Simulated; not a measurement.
**Run on TiFe**

System: TiFe (CsCl type, first atom moved by 0.06 Å along [111]), 2 atoms in the cell.

Input (lattice in Å, positions in fractions of it; a bare `kind: paw` takes the build's default datasets)
```yaml
crystal:
  lattice:
    - [2.95, 0.0, 0.0]
    - [0.0, 2.95, 0.0]
    - [0.0, 0.0, 2.95]
  atoms:
    - { symbol: Ti, position: [0.0117427173, 0.0117427173, 0.0117427173] }
    - { symbol: Fe, position: [0.5, 0.5, 0.5] }
kpoints:
  mp_grid: { grid: [4, 4, 4] }
hamiltonian:
  xc: hse06
  pseudopotentials: { kind: paw }
scf:
  occupations: { method: fermi_dirac, width: 0.1 }
output:
  forces: true
  stress: true
  eigenvalues: true
basis:
  ecutwfc: 340
```

Level of theory: HSE06, plane waves, PAW datasets (generated soft set 1).

Results

| Item | Value |
| --- | --- |
| Pressure | -3.13 GPa |
| Largest force | 0.435 eV/Å on Ti1 and Fe2 |
| Smearing term TS | 9.8 meV/atom |
| Valence electrons | 28 |
| Irreducible k-points | 13 |
| CPU time | roughly 30 core-seconds on a shared host |

| atom | Fx (eV/Å) | Fy (eV/Å) | Fz (eV/Å) |
| --- | --- | --- | --- |
| Ti1 | -0.251 | -0.251 | -0.251 |
| Fe2 | 0.251 | 0.251 | 0.251 |

Stress tensor in GPa, compression positive:
```
-3.13  0.23  0.23
 0.23 -3.13  0.23
 0.23  0.23 -3.13
```

The stress includes the program's correction for the finite plane-wave basis.

The k-mesh is coarse, so these values belong to this mesh and can lie far from the converged ones. The cutoff lies below the one recommended for these datasets.
